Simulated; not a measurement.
# linear V chain, moments started antiparallel: period, moment and channels by functional

Wanted: the relaxed geometry and the open channels of the linear V chain, moments started antiparallel, by several methods.

Main program and level: unnamed code; DFT PBE, plane waves, PAW; relaxation of a chain's period, in the first sound run; inputs show where later runs differ.

## Step 1: Starting point

The cell holds 2 atoms: 2 V. Cell: a = 7.500 Å, b = 7.500 Å, c = 5.814 Å, α = 90.0°, β = 90.0°, γ = 90.0°. Vacuum lies along a and b. The structure's axis is c.

## Step 2: Relaxation of atoms and period, level PBE, cutoff 420 eV

Band widths follow the bond lengths, so the chain is relaxed first. The atoms and the third cell vector are free; the box across stays fixed as vacuum. Moments are seeded so that a magnetic state can form if it lies lower. A Fermi-Dirac smearing is set since the result may be a metal. The pressure printed is a third of the stress's trace over the whole box, vacuum included; only the stress along the axis is relaxed.

Contents of input.yaml:

```yaml
crystal:
  lattice:
    - [7.5, 0.0, 0.0]
    - [0.0, 7.5, 0.0]
    - [0.0, 0.0, 5.814]
  atoms:
    - { symbol: V, position: [0.5, 0.5, 0.0], spin: 3.0 }
    - { symbol: V, position: [0.5, 0.5, 0.5], spin: -3.0 }
magnetization:
  spin_polarized: true
kpoints:
  mp_grid: { grid: [1, 1, 14] }
scf:
  occupations: { method: fermi_dirac, width: 0.05 }
hamiltonian:
  xc: pbe
relax:
  cell: { fix: [a, b, alpha, beta, gamma] }
  max_steps: 60
```

Launch:

```sh
$ dft run input.yaml --threads 4 --pin off --max-ram 8192MiB --backend cpu --events-out ev --progress --plain --runs-dir out
```

Numbers of over 12 decimals in the logs are rounded to 6 here.

The log of the run:

```text
Engine: dft, aarch64-unknown-linux-gnu
Pseudopotentials: kind: paw
Pseudopotential: V, paw, valence charge 13, recommended cutoff 420 eV (normal), V.paw
Functional definition: PBE
  parameter kappa = 0.804
  parameter beta = 0.066725
  exchange = pbe_x(kappa = kappa, mu = beta*pi^2/3)
  correlation = pbe_c(beta = beta)
Crystal: 2 atoms, lattice volume = 327.038 Å³
Basis set: ecut = 420 eV, 6411 PW (Γ), exchange–correlation on 108×108×80 points (8 copies of the dense FFT grid, shifted against one another)
Bands: 20, of which v1, the nominal top of the filled ones, is band 13 counted from 1 (12 counted from 0)
Symmetry: 16 space group operations
Space group: P4/mmm (ITA 123), of the structure as read, at distance tolerance 6.9e-5 Å
Magnetic group: BNS 123.348 (UNI 1008), of the structure as read, at distance tolerance 6.9e-5 Å
k-points: 8 of 14
Non-local potential: V, projectors of the file, l = 0: 3, l = 1: 2, l = 2: 3, l = 3: 1
PAW form: soft (Blöchl's): semilocal exchange-correlation on the pseudo side does not see the compensation charge
PAW one-centre angular grid: V, 590 points (default); XC on 64 Gauss nodes
Initial density: superposition of atomic densities (neutral atoms: chi_scale 0, normalization atom)
Starting moments: Σ|m| = 6 μB on 2 of 2 sites
Starting magnetic order: antiferromagnet; a translation exchanges its spin sublattices: spin-degenerate at every k-point
Initial wavefunctions: pseudopotential atomic-orbital guess
Functional: x = pbe(κ = 0.804, μ = 0.219515), c = pbe(β = 0.066725)
SCF iter   1: F=—  HF=-5814.952703 eV  |F-HF|=—  |Δ(HF+E_count)|=         —  Δρ=1.67e-2 (↑1.67e-2 ↓1.67e-2)  dr2=3.84e0  dr2_m=2.35e-1  M=0.000 μB ∫|m|=6.682 μB  β_m=0.30  ethr=3.10e-3  ⟨swp⟩=5.6  Hψ=725  notcnv=0
Mixer restart at iter 1: flushing history
preconditioner: auto → LDOS  [metal: Δε(μ)=0.016 eV  Ē_g=2.091 eV  σ=0.050 eV  W_gap=0.08  n_scr=30 (ndim 8)  ℏωp=6.5 eV  f_vac=0.594  D(μ)=29.31/eV (n_scr^D=354)]
spin=Collinear: LDOS preconditioning applied to the charge; magnetization (m = ρ↑ − ρ↓) channel mixes plain (no charge-response kernel on spin).
SCF iter   2: F=—  HF=-5815.377598 eV  |F-HF|=—  |Δ(HF+E_count)|=   4.25e-1  Δρ=1.04e-2 (↑1.04e-2 ↓1.04e-2)  dr2=1.74e0  dr2_m=9.65e-2  M=0.000 μB ∫|m|=6.723 μB  β_m=0.56  ethr=3.10e-3  ⟨swp⟩=2.4  Hψ=313  notcnv=0  defer=5
SCF iter   3: F=—  HF=-5816.151496 eV  |F-HF|=—  |Δ(HF+E_count)|=   7.74e-1  Δρ=6.49e-3 (↑6.49e-3 ↓6.49e-3)  dr2=1.27e-1  dr2_m=6.12e-2  M=0.000 μB ∫|m|=6.925 μB  β_m=0.78  ethr=3.10e-3  ⟨swp⟩=3.8  Hψ=424  notcnv=0  defer=9
SCF iter   4: F=—  HF=-5816.379120 eV  |F-HF|=—  |Δ(HF+E_count)|=         —  Δρ=3.08e-3 (↑3.08e-3 ↓3.08e-3)  dr2=4.24e-2  dr2_m=1.28e-2  M=0.000 μB ∫|m|=6.989 μB  β_m=0.78  ethr=4.87e-4  ⟨swp⟩=3.2  Hψ=320  notcnv=0  defer=9
Mixer restart at iter 4: flushing history
SCF iter   5: F=—  HF=-5816.399677 eV  |F-HF|=—  |Δ(HF+E_count)|=   2.06e-2  Δρ=1.66e-3 (↑1.66e-3 ↓1.66e-3)  dr2=9.45e-3  dr2_m=4.04e-3  M=0.000 μB ∫|m|=7.068 μB  β_m=0.89  ethr=1.63e-4  ⟨swp⟩=2.5  Hψ=307  notcnv=0  defer=9
SCF iter   6: F=—  HF=-5816.420308 eV  |F-HF|=—  |Δ(HF+E_count)|=   2.06e-2  Δρ=9.96e-4 (↑9.96e-4 ↓9.96e-4)  dr2=4.01e-3  dr2_m=1.34e-3  M=0.000 μB ∫|m|=7.070 μB  β_m=0.94  ethr=3.64e-5  ⟨swp⟩=2.2  Hψ=324  notcnv=0  defer=10
SCF iter   7: F=—  HF=-5816.426495 eV  |F-HF|=—  |Δ(HF+E_count)|=   6.19e-3  Δρ=2.50e-4 (↑2.50e-4 ↓2.50e-4)  dr2=3.98e-4  dr2_m=7.19e-5  M=0.000 μB ∫|m|=7.109 μB  β_m=0.91  ethr=1.54e-5  ⟨swp⟩=2.0  Hψ=302  notcnv=0  defer=10
SCF iter   8: F=—  HF=-5816.426731 eV  |F-HF|=—  |Δ(HF+E_count)|=   2.36e-4  Δρ=7.63e-5 (↑7.63e-5 ↓7.63e-5)  dr2=1.67e-5  dr2_m=8.52e-6  M=0.000 μB ∫|m|=7.104 μB  β_m=0.96  ethr=1.53e-6  ⟨swp⟩=2.0  Hψ=304  notcnv=0  defer=10
SCF iter   9: F=—  HF=-5816.426764 eV  |F-HF|=—  |Δ(HF+E_count)|=   3.30e-5  Δρ=3.97e-5 (↑3.97e-5 ↓3.97e-5)  dr2=9.23e-6  dr2_m=1.77e-6  M=0.000 μB ∫|m|=7.101 μB  β_m=0.91  ethr=6.42e-8  ⟨swp⟩=2.0  Hψ=260  notcnv=0  defer=10
SCF iter  10: F=—  HF=-5816.426767 eV  |F-HF|=—  |Δ(HF+E_count)|=   3.45e-6  Δρ=7.91e-6 (↑7.91e-6 ↓7.91e-6)  dr2=3.86e-7  dr2_m=3.52e-8  M=0.000 μB ∫|m|=7.102 μB  β_m=0.95  ethr=3.55e-8  ⟨swp⟩=2.1  Hψ=234  notcnv=0  defer=10
SCF iter  11: F=—  HF=-5816.426768 eV  |F-HF|=—  |Δ(HF+E_count)|=   6.81e-7  Δρ=1.82e-6 (↑1.82e-6 ↓1.82e-6)  dr2=9.10e-9  dr2_m=3.20e-9  M=0.000 μB ∫|m|=7.102 μB  β_m=0.98  ethr=1.49e-9  ⟨swp⟩=2.5  Hψ=232  notcnv=0  defer=10
SCF iter  12: F=-5816.426768 eV  HF=-5816.426768 eV  |F-HF|=2.77e-8  |Δ(HF+E_count)|=   4.38e-8  Δρ=1.43e-6 (↑1.43e-6 ↓1.43e-6)  dr2=6.65e-9  dr2_m=2.87e-9  M=0.000 μB ∫|m|=7.102 μB  ethr=3.50e-11  ⟨swp⟩=1.6  Hψ=457  notcnv=0
SCF 1 converged in 12 iterations: F = -5816.426768 eV  dr2 = 6.65e-9
  greatest PAW one-centre occupation: 0.999 electrons in one spin orbital (limit 2), on the V atom at site 1 (counted from 0), in its partial waves of l = 0
relax step   1: F+E_penalty+E_count = -5816.42676806 eV  Δ(F+E_penalty+E_count) = +0.000e0 eV  max|allowed force component| = 0.000e0 eV/Å  Δτ_max = 0.0000 Å  P = -0.827 GPa  Ω = 327.038 Å³  fix = [a, b, alpha, beta, gamma]  reactions: a -0.275, b -0.275 GPa  (12 SCF iters, dr2 threshold 1.00e-7 eV, accepted)
Crystal: 2 atoms, lattice volume = 315.079 Å³
Basis set: ecut = 420 eV, 6195 PW (Γ), exchange–correlation on 108×108×80 points (8 copies of the dense FFT grid, shifted against one another)
Initial density: handed on by an earlier stage of this run
Starting moments: Σ|m| = 6 μB on 2 of 2 sites; this step starts from the density that it was given
Initial wavefunctions: those handed on with the density
iter 1 solved again at ethr=5.99e-5 eV; its pass at ethr=3.10e-3 eV (dr2=1.56e-2 eV) is discarded
SCF iter   1: F=—  HF=-5816.574893 eV  |F-HF|=—  |Δ(HF+E_count)|=         —  Δρ=2.56e-3 (↑2.56e-3 ↓2.56e-3)  dr2=1.67e-2  dr2_m=1.48e-2  M=0.000 μB ∫|m|=6.855 μB  β_m=0.30  ethr=5.99e-5  ⟨swp⟩=1.0  Hψ=928  notcnv=0
preconditioner: auto → Resta (q_TF=auto, 1.800 Å⁻¹)  ε∞=9.6  [insulator: Δε(μ)=0.126 eV  Ē_g=2.256 eV  σ=0.050 eV  W_gap=0.56  n_scr=30 (ndim 8)  ℏωp=6.6 eV  f_vac=0.625  D(μ)=4.95/eV (n_scr^D=30)  ε∞_Penn≈9.6  vacuum switching on, ρ_ref=3.7e-4 e/Å³]
spin=Collinear: Resta preconditioning applied to the charge; magnetization (m = ρ↑ − ρ↓) channel mixes plain (no charge-response kernel on spin).
SCF iter   2: F=—  HF=-5816.570602 eV  |F-HF|=—  |Δ(HF+E_count)|=   4.29e-3  Δρ=1.64e-3 (↑1.64e-3 ↓1.64e-3)  dr2=8.05e-3  dr2_m=5.95e-3  M=0.000 μB ∫|m|=6.863 μB  β_m=0.56  ethr=5.99e-5  ⟨swp⟩=2.0  Hψ=196  notcnv=0
[...]
SCF 3 converged in 10 iterations: F = -5816.753374 eV  dr2 = 2.83e-9
relax step   3: F+E_penalty+E_count = -5816.75337389 eV  Δ(F+E_penalty+E_count) = -1.837e-1 eV  max|allowed force component| = 0.000e0 eV/Å  Δτ_max = 0.0000 Å  P = -0.793 GPa  Ω = 299.136 Å³  energy of the carried Pulay correction = +9.117e-4 eV  fix = [a, b, alpha, beta, gamma]  reactions: a -0.297, b -0.297 GPa  (10 SCF iters, dr2 threshold 2.00e-7 eV, accepted)
[...]
relax step   4: F+E_penalty+E_count = -5816.92142503 eV  Δ(F+E_penalty+E_count) = -1.681e-1 eV  max|allowed force component| = 0.000e0 eV/Å  Δτ_max = 0.0000 Å  P = -0.722 GPa  Ω = 283.193 Å³  energy of the carried Pulay correction = +1.480e-3 eV  fix = [a, b, alpha, beta, gamma]  reactions: a -0.311, b -0.311 GPa  (9 SCF iters, dr2 threshold 2.00e-7 eV, accepted)
[...]
relax step   5: F+E_penalty+E_count = -5817.05821735 eV  Δ(F+E_penalty+E_count) = -1.368e-1 eV  max|allowed force component| = 0.000e0 eV/Å  Δτ_max = 0.0000 Å  P = -0.583 GPa  Ω = 266.841 Å³  energy of the carried Pulay correction = +2.103e-3 eV  fix = [a, b, alpha, beta, gamma]  reactions: a -0.322, b -0.322 GPa  (8 SCF iters, dr2 threshold 2.00e-7 eV, accepted)
[...]
relax step   6: F+E_penalty+E_count = -5817.12860303 eV  Δ(F+E_penalty+E_count) = -7.039e-2 eV  max|allowed force component| = 0.000e0 eV/Å  Δτ_max = 0.0000 Å  P = -0.270 GPa  Ω = 250.490 Å³  energy of the carried Pulay correction = +2.769e-3 eV  fix = [a, b, alpha, beta, gamma]  reactions: a -0.333, b -0.333 GPa  (9 SCF iters, dr2 threshold 2.00e-7 eV, accepted)
[...]
relax step   7: F+E_penalty+E_count = -5817.12951804 eV  Δ(F+E_penalty+E_count) = -9.150e-4 eV  max|allowed force component| = 0.000e0 eV/Å  Δτ_max = 0.0000 Å  P = -0.228 GPa  Ω = 248.786 Å³  energy of the carried Pulay correction = +2.841e-3 eV  fix = [a, b, alpha, beta, gamma]  reactions: a -0.334, b -0.334 GPa  (8 SCF iters, dr2 threshold 5.20e-8 eV, accepted)
Basis set: ecut = 420 eV, 4935 PW (Γ), exchange–correlation on 108×108×60 points (8 copies of the dense FFT grid, shifted against one another)
Initial wavefunctions: pseudopotential atomic-orbital guess (no wavefunctions were taken with the density)
iter 1 solved again at ethr=1.64e-7 eV; its pass at ethr=3.10e-3 eV (dr2=4.28e-5 eV) is discarded
SCF iter   1: F=—  HF=-5817.127570 eV  |F-HF|=—  |Δ(HF+E_count)|=         —  Δρ=7.81e-5 (↑7.81e-5 ↓7.81e-5)  dr2=1.05e-5  dr2_m=2.34e-6  M=0.000 μB ∫|m|=4.772 μB  β_m=0.65  ethr=1.64e-7  ⟨swp⟩=3.4  Hψ=1156  notcnv=0
preconditioner: auto → LDOS  [metal: Δε(μ)=0.039 eV  Ē_g=2.666 eV  σ=0.050 eV  W_gap=0.18  n_scr=8 (ndim 8)  ℏωp=7.4 eV  f_vac=0.636  D(μ)=5.27/eV (n_scr^D=38)]
spin=Collinear: LDOS preconditioning applied to the charge; magnetization (m = ρ↑ − ρ↓) channel mixes plain (no charge-response kernel on spin).
SCF iter   2: F=—  HF=-5817.127511 eV  |F-HF|=—  |Δ(HF+E_count)|=   5.95e-5  Δρ=8.05e-5 (↑8.05e-5 ↓8.05e-5)  dr2=5.20e-5  dr2_m=3.78e-6  M=0.000 μB ∫|m|=4.770 μB  β_m=0.37  ethr=4.05e-8  ⟨swp⟩=2.0  Hψ=291  notcnv=0
SCF iter   3: F=—  HF=-5817.127502 eV  |F-HF|=—  |Δ(HF+E_count)|=   8.61e-6  Δρ=5.31e-5 (↑5.31e-5 ↓5.31e-5)  dr2=2.04e-5  dr2_m=1.32e-6  M=0.000 μB ∫|m|=4.771 μB  β_m=0.62  ethr=4.05e-8  ⟨swp⟩=3.0  Hψ=289  notcnv=0
SCF iter   4: F=—  HF=-5817.127494 eV  |F-HF|=—  |Δ(HF+E_count)|=   8.16e-6  Δρ=1.40e-5 (↑1.40e-5 ↓1.40e-5)  dr2=1.03e-6  dr2_m=1.22e-7  M=0.000 μB ∫|m|=4.772 μB  β_m=0.81  ethr=4.05e-8  ⟨swp⟩=2.0  Hψ=199  notcnv=0
SCF iter   5: F=—  HF=-5817.127500 eV  |F-HF|=—  |Δ(HF+E_count)|=   6.06e-6  Δρ=3.81e-6 (↑3.81e-6 ↓3.81e-6)  dr2=2.06e-7  dr2_m=1.52e-9  M=0.000 μB ∫|m|=4.772 μB  β_m=0.74  ethr=3.96e-9  ⟨swp⟩=2.0  Hψ=229  notcnv=0
SCF iter   6: F=—  HF=-5817.127501 eV  |F-HF|=—  |Δ(HF+E_count)|=   8.77e-7  Δρ=9.89e-7 (↑9.89e-7 ↓9.89e-7)  dr2=1.70e-9  dr2_m=1.81e-9  M=0.000 μB ∫|m|=4.772 μB  β_m=0.82  ethr=7.92e-10  ⟨swp⟩=2.0  Hψ=203  notcnv=0
SCF iter   7: F=—  HF=-5817.127502 eV  |F-HF|=—  |Δ(HF+E_count)|=   5.93e-7  Δρ=2.20e-7 (↑2.20e-7 ↓2.20e-7)  dr2=4.71e-10  dr2_m=2.71e-11  M=0.000 μB ∫|m|=4.772 μB  β_m=0.80  ethr=6.52e-12  ⟨swp⟩=3.0  Hψ=280  notcnv=0
SCF iter   8: F=—  HF=-5817.127501 eV  |F-HF|=—  |Δ(HF+E_count)|=   1.04e-7  Δρ=4.14e-8 (↑4.13e-8 ↓4.14e-8)  dr2=9.82e-12  dr2_m=1.29e-12  M=0.000 μB ∫|m|=4.772 μB  β_m=0.80  ethr=1.81e-12  ⟨swp⟩=2.0  Hψ=205  notcnv=0
SCF iter   9: F=-5817.127501 eV  HF=-5817.127501 eV  |F-HF|=0.00e0  |Δ(HF+E_count)|=   2.81e-8  Δρ=1.20e-8 (↑1.20e-8 ↓1.20e-8)  dr2=4.70e-13  dr2_m=1.12e-13  M=0.000 μB ∫|m|=4.772 μB  ethr=1.00e-12  ⟨swp⟩=4.0  Hψ=589  notcnv=0
SCF 8 converged in 9 iterations: F = -5817.127501 eV  dr2 = 4.70e-13
relax step   8: F+E_penalty+E_count = -5817.12750144 eV  Δ(F+E_penalty+E_count) = +2.017e-3 eV  max|allowed force component| = 0.000e0 eV/Å  Δτ_max = 0.0000 Å  P = -0.230 GPa  Ω = 248.786 Å³  fix = [a, b, alpha, beta, gamma]  reactions: a -0.334, b -0.334 GPa  stress off target by 2.01e-2 GPa on what of the cell is left free  SCF on the basis re-selected at this cell (its energy is not comparable with the rows above)  (9 SCF iters)
basis re-selected at this cell: Δ(F+E_penalty+E_count) = +2.017e-3 eV, ΔP = -0.002 GPa vs the last step (what re-selecting the basis moved, of the pressure what is left beyond the Pulay correction that the steps carried, after the strain that the cell walked since its last selection, with what the two solves' SCF thresholds leave and, on support functions, any second-order correction that the steps lacked; it is no measure of the basis error at this ecutwfc). The dense FFT grid was sized anew with the basis: this SCF ran on 54×54×30 points, the steps before it on 54×54×40, so part of this shift can come from that change (see relax.cell in the input reference). [rest of the remark cut]
SCF converged after 9 iterations
Magnetization: 0.0000 μB (13.0000 up, 13.0000 down)
Absolute magnetization: 4.7725 μB (∫|ρ↑−ρ↓|, with the PAW one-centre terms)
Spin contamination: 1.8547 ħ² per cell (⟨S²⟩ above its minimum at these occupations)
Per-site moments (μB) at R_I (Å): [(1.742329, 0.912217), (-1.742329, 0.912217)]
Free energy (F): -5817.127501 eV
Harris-Foulkes:  -5817.127501 eV  (|F-HF|=0.00e0)
Internal energy: -5817.087127 eV  (E = F + TS)
E sigma→0 (E₀):  -5817.107314 eV
Entropy (-TS):   -0.040375 eV (-20.187 meV/atom)
Fermi energy:    -1.468236 eV
--- Per-component energies (eV) ---
  E_band       = -748.583821
  E_kinetic    = 669.570693
  E_local      = -6333.272117  (includes V_loc(G=0)·N_el)
  E_nonlocal   = -72.497608
  E_hartree    = 2860.249892
  E_xc         = -252.712144
  E_vxc        = -319.495038  (∫ρ·V_xc dr)
  E_paw        = -2236.801918  (= ΣΔE_a)
  E_vpaw       = -413.390076  (= ΣTr[D̂ρ^β])
  E_aug_tail   = 0.000556  (compensation charges beyond the density's cutoff)
  E_ewald      = -451.624481
  E_smearing   = -0.040375  (= −TS)
  E_closure    = 0.000000  (closes the sum)
  Σ components = -5817.127501   (vs F -5817.127501, Δ=0.00e0)
--- Forces (eV/Å), atoms counted from 1 ---
  atom   1  V      0.00000000     0.00000000     0.00000000
  atom   2  V      0.00000000     0.00000000     0.00000000
  max |Σ_I F_I| component: 1.51e-28 eV/Å
--- Stress (GPa, compression-positive) ---
       -0.334434       0.000000       0.000000
        0.000000      -0.334434       0.000000
        0.000000       0.000000      -0.020130
  P = ⅓ Tr σ = -0.2297 GPa (-2.297 kbar)
--- Relaxed structure (7 steps of the walk, 7 accepted, 1 SCFs on fresh bases) ---
  F+E_penalty+E_count = -5817.12750144 eV   max|allowed force component| = 0.000e0 eV/Å   (the final SCF, on the basis selected at the relaxed cell)
  cell:  # Å, volume = 248.7863 Å³
    - [7.5, 0.0, 0.0]
    - [0.0, 7.5, 0.0]
    - [0.0, 0.0, 4.422868]
  atoms:
    - { symbol: V, position: [0.5, 0.5, 0.0] }
    - { symbol: V, position: [0.5, 0.5, 0.5] }
```

Elapsed: 9.5 s, on 4 threads of Arm Neoverse V2, shared host; peak memory 0.6 GiB.

Relaxation path:

```csv
step,energy less that of the first step (eV),largest force component (eV/Å),pressure (GPa),volume (Å³)
1,0.0000,0.0000,-0.83,327.04
2,-0.1429,0.0000,-0.82,315.08
3,-0.3266,0.0000,-0.79,299.14
4,-0.4947,0.0000,-0.72,283.19
5,-0.6314,0.0000,-0.58,266.84
6,-0.7018,0.0000,-0.27,250.49
7,-0.7027,0.0000,-0.23,248.79
8*,-0.7007,0.0000,-0.23,248.79
```

Relaxation steps marked * repeat the geometry before them on a plane-wave basis chosen anew for their cell, so energy and pressure can jump there.

Forces are held to the 16 operations that the run works with; a distortion that breaks them can't arise in this run.

```csv
cell as run,before,after,change
c (Å),5.814,4.423,-23.9 %
```

The relaxed structure:

```cif
data_structure
_symmetry_space_group_name_H-M 'P 1'
_symmetry_Int_Tables_number 1
_cell_length_a 7.5000
_cell_length_b 7.5000
_cell_length_c 4.4229
_cell_angle_alpha 90.000
_cell_angle_beta 90.000
_cell_angle_gamma 90.000
_cell_volume 248.79
loop_
_atom_site_label
_atom_site_type_symbol
_atom_site_fract_x
_atom_site_fract_y
_atom_site_fract_z
_atom_site_occupancy
V1 V 0.50000 0.50000 0.00000 1
V2 V 0.50000 0.50000 0.50000 1
```

Numbers from this step:

```
energy at zero smearing    : -5817.1073 eV
absolute moment            : 4.773 μB
cell length along the wire : 4.423 Å
```

Site moment by atom:

```csv
atom,site moment (μB)
V1,1.74
V2,-1.74
```

The cell's length comes to 4.423 Å with an absolute moment of 4.77 μB a cell. That is -24 % against the start, more than a small adjustment.

(Continued in part 2 of 4.)

[Logs are printed without paths, hosts, clocks, repeated set-up lines and the standing remarks that a program may print on its own settings, such as how far it seeks lower states.]

[Hosts, paths, dates, database ids (printed as entryN), source tags and the programs' standing remarks are cut or masked in the printed files.]
